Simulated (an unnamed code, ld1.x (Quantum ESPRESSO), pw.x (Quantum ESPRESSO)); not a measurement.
From atom to crystal: TM potential for V

```json
{
  "Element": "V (Z = 23)",
  "Generator": "ld1.x (Quantum ESPRESSO) 7.5",
  "Type": "norm-conserving Troullier–Martins (Kleinman–Bylander form)",
  "Functional": "PBE",
  "Relativity": "scalar-relativistic",
  "Frozen core": "[Ar]",
  "Valence charge": "5",
  "Reference configuration": "3d3 4s2 4p0",
  "Partial waves": "4p (bound, empty): rc 2.60 bohr; 3d (bound): rc 2.25 bohr; 4s (bound): rc 2.15 bohr",
  "Local potential": "the s channel",
  "Core correction": "none"
}
```

Crystal test: sc V in pw.x 7.5, no spin, 13³ k-points, Fermi–Dirac smearing 0.01 Ry, cutoffs 70/280 Ry. The reference is all-electron LAPW (unnamed code) with the same functional, mesh and smearing; V0 and B0 come from Birch–Murnaghan fits to the pressures at five volumes. Errors are pseudo minus all-electron; Δ is the rms difference of the E(V) curves that follow from these fits, minima aligned, over ±6 % about the mean V0. Mesh and smearing are coarse, so the numbers serve the comparison and aren't converged zero-temperature values; the lattice is a test structure that the element need not adopt.

All-electron: a0 = 2.449 Å (V0 = 14.69 Å³/atom), B0 = 134.7 GPa.

Question: How far does the potential miss the all-electron equation of state?

Answer: mean pressure error (GPa): +20.04. The pressure does not cross zero within the volumes sampled, so no fit is given. The largest radius (2.60 bohr) exceeds half the bond length (2.31 bohr), so the spheres overlap, which is one possible source of error among others. This is a poor potential for the solid.

```tsv
V (Å³/atom)	P all-electron (GPa)	P pseudo (GPa)
13.854	8.87	30.76
14.218	4.70	25.64
14.583	1.01	21.00
14.948	-2.25	16.84
15.312	-5.14	13.13
```

Question: At the middle volume, how do free energy and pressure move when the wave cutoff is lowered (ecutrho kept at four times it)?

Answer:

```csv
cutoff (Ry),shift of F (meV/atom),shift of P (GPa)
32,+3800.6,-174.47
42,+340.4,-27.31
56,+4.0,-0.55
```

Input at the middle volume:

```
&control
  calculation='scf', prefix='x', pseudo_dir='./', outdir='./tmp', tstress=.true., disk_io='none'
/
&system
  ibrav=0, nat=1, ntyp=1, ecutwfc=70, ecutrho=280, nbnd=9,
  occupations='smearing', smearing='fd', degauss=0.01
/
&electrons
  conv_thr=1e-09, mixing_beta=0.4, electron_maxstep=70
/
ATOMIC_SPECIES
V 1.0 V.UPF
CELL_PARAMETERS angstrom
  2.44314340 0.00000000 0.00000000
  0.00000000 2.44314340 0.00000000
  0.00000000 0.00000000 2.44314340
ATOMIC_POSITIONS crystal
V 0.0000 0.0000 0.0000
K_POINTS automatic
13 13 13 0 0 0
```

```bash
pw.x < V.scf.in > V.scf.out
```

Lines of the output:

```
Message from routine setup:
     using ibrav=0 with symmetry is DISCOURAGED, use correct ibrav instead
     lattice parameter (alat)  =       4.6169  a.u.
     unit-cell volume          =      98.4110 (a.u.)^3
     number of electrons       =         5.00
     number of Kohn-Sham states=            9
     kinetic-energy cutoff     =      70.0000  Ry
     charge density cutoff     =     280.0000  Ry
     scf convergence threshold =      1.0E-09
     Exchange-correlation= PBE
     number of k points=    84  Fermi-Dirac smearing, width (Ry)=  0.0100
     iteration #  1     ecut=    70.00 Ry     beta= 0.40
     total energy              =     -12.05241610 Ry
     estimated scf accuracy    <       0.00819622 Ry
     iteration #  2     ecut=    70.00 Ry     beta= 0.40
     negative rho (up, down):  7.282E-07 0.000E+00
     total energy              =     -12.05915665 Ry
     estimated scf accuracy    <       0.00445594 Ry
     iteration #  3     ecut=    70.00 Ry     beta= 0.40
     negative rho (up, down):  2.881E-06 0.000E+00
     total energy              =     -12.06580522 Ry
     estimated scf accuracy    <       0.00025727 Ry
     iteration #  4     ecut=    70.00 Ry     beta= 0.40
     total energy              =     -12.06657787 Ry
     estimated scf accuracy    <       0.00002992 Ry
     iteration #  5     ecut=    70.00 Ry     beta= 0.40
     total energy              =     -12.06659715 Ry
     estimated scf accuracy    <       0.00000575 Ry
     iteration #  6     ecut=    70.00 Ry     beta= 0.40
     total energy              =     -12.06660393 Ry
     estimated scf accuracy    <       0.00000020 Ry
     iteration #  7     ecut=    70.00 Ry     beta= 0.40
     total energy              =     -12.06660551 Ry
     estimated scf accuracy    <       0.00000041 Ry
     iteration #  8     ecut=    70.00 Ry     beta= 0.40
     total energy              =     -12.06660668 Ry
     estimated scf accuracy    <       0.00000001 Ry
     iteration #  9     ecut=    70.00 Ry     beta= 0.40
     the Fermi energy is    10.3837 ev
!    total energy              =     -12.06660669 Ry
     estimated scf accuracy    <          7.2E-10 Ry
     smearing contrib. (-TS)   =      -0.00575635 Ry
     The total energy is F=E-TS. E is the sum of the following terms:
     one-electron contribution =       6.06005629 Ry
     hartree contribution      =       0.95654937 Ry
     xc contribution           =      -3.71371223 Ry
     ewald contribution        =     -15.36374376 Ry
     convergence has been achieved in   9 iterations
          total   stress  (Ry/bohr**3)                   (kbar)     P=      210.04
     Message from routine punch:
     Nothing written, as per user request (disk_io='none')
```

The run at the middle volume (84 k-points, 9 iterations) took about 6.6 s on one core of a shared host (Neoverse-V1, 32 threads, 247 GiB, load 18).
